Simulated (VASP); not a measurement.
Here is a VASP 6.6.1 calculation.

The input INCAR:

```
  PREC = Accurate
  ENCUT = 600
  EDIFF = 1E-6
  ISMEAR = -1
  SIGMA = 0.05
  LREAL = False
  LASPH = True
  NELM = 60
  ALGO = Normal
  ISIF = 3
  LWAVE = False
  LCHARG = False
  GGA = PE
  IVDW = 4
  IBRION = 2
  NSW = 40
  EDIFFG = -0.01
```

Contents of KPOINTS:

```
regular mesh
0
Gamma
  7 7 4
```

File POSCAR:

```
CaBeBC
1.0
    3.3087300000      0.0000000000      0.0000000000
   -1.6543600000      2.8654400000      0.0000000000
    0.0000000000      0.0000000000      5.1304400000
Ca Be B C
1 1 1 1
Direct
    0.3333300000      0.6666700000      0.5285500000
    0.0000000000      0.0000000000      0.9787300000
    0.6666700000      0.3333300000      0.1480200000
    0.6666700000      0.3333300000      0.8683300000
```

Potentials or basis: VASP PAW PBE potentials, release 64 (Ca_sv, Be, B, C).

Command:

```sh
$ cat potpaw_PBE.64/Ca_sv/POTCAR potpaw_PBE.64/Be/POTCAR potpaw_PBE.64/B/POTCAR potpaw_PBE.64/C/POTCAR > POTCAR
$ mpirun -np 1 vasp_std > vasp.out
```

Estimate the dispersion energy per atom.

-0.195 eV.

Estimate the space group after relaxing (to 0.05 Å).

P3m1 (No. 156).

Estimate the relaxed cell.

a = 3.273 Å, b = 3.273 Å, c = 5.100 Å, α = 89.99°, β = 90.01°, γ = 120.10°.

Estimate the Hirshfeld charges.

Ca +0.23; Be +0.16; B -0.08; C -0.31 e.

Forces on the atoms (eV/Å):
```
Ca  -0.001  0.001  0.003
Be   0.001 -0.001 -0.008
B    0.001 -0.001 -0.004
C   -0.001  0.000  0.009
```

The VASP run behind this (4 atoms in its input) needed 3.4 min (wall time) on one MPI rank of Intel Xeon Platinum 8488C (Sapphire Rapids). The host was shared with other jobs, which can slow a run.
